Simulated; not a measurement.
CaCl2 as a single layer and stacked, in a PAW code: the sheet was relaxed with r2SCAN, the bulk with r2SCAN+rVV10. Computed values alone, no measurements; non-magnetic cells, some hypothetical.

- 2H monolayer: in-plane lattice: a = 3.906 Å, b = 3.906 Å, γ = 120.0°; thickness between the outer nuclei 3.22 Å. Around Ca lie 6 Cl at 2.77 Å; around Cl lie 3 Ca at 2.77 Å.
- 3R-MoS2 type: the symmetry is R3m (No. 160, trigonal); a = 3.884 Å, c = 18.645 Å in the conventional setting, 27.06 Å³ an atom. Around Ca lie 6 Cl at 2.76 Å; around Cl lie 3 Ca at 2.76 Å.

Bulk gaps (eV; d direct, i indirect): 3R-MoS2 type: PBE 4.32 i (Γ → F), r2SCAN 4.77 i (Γ → F), HSE06 5.72 i (Γ → F), PBE0 6.47 i (Γ → F).

Problem. What happens to the gap in the single layer?

Solution. PBE 4.80 i (K–Γ (0.40) → M), r2SCAN 5.27 i ((0.188, 0.208, 0) → M), HSE06 6.24 i ((0.188, 0.208, 0) → M), PBE0 6.99 i ((0.188, 0.208, 0) → M) eV. With PBE that is +0.48 eV against 3R-MoS2 type. With r2SCAN that is +0.50 eV against 3R-MoS2 type. With HSE06 that is +0.52 eV against 3R-MoS2 type. With PBE0 that is +0.52 eV against 3R-MoS2 type.

Problem. How does the in-plane lattice length compare?

Solution. 3.906 Å in the sheet, 3.884 Å in 3R-MoS2 type (the functionals differ).

Where an edge lies off the special points, it is a point of the mesh or the k point where a search put PBE's edge or least direct gap, reused for the other functionals, whose own edges may lie a little apart; PBE's own value is read along its path and can be a few hundredths of an eV high.

Coordinates of k points refer to the reciprocal vectors of the primitive cell of the runs.

The meshes of the hybrids are coarse, so their gaps aren't converged to the digits shown.

Timing: 13 timed runs behind this (inputs of 3 atoms) took 8.6 s to 6.6 min of wall time each (median 44 s), on 2 threads of AMD EPYC 7R13 (Zen 3) or Arm Neoverse N1, plus one NVIDIA H100 GPU for 4 of the runs. For example: PBE band structure (2 runs), 8.6 to 12 s each on 2 threads; PBE0 single point (2 runs), 44 s to 6.6 min each on 2 threads, plus one NVIDIA H100 GPU for one of the runs. This isn't a like-for-like benchmark. The hosts were shared, and the program was a development build.
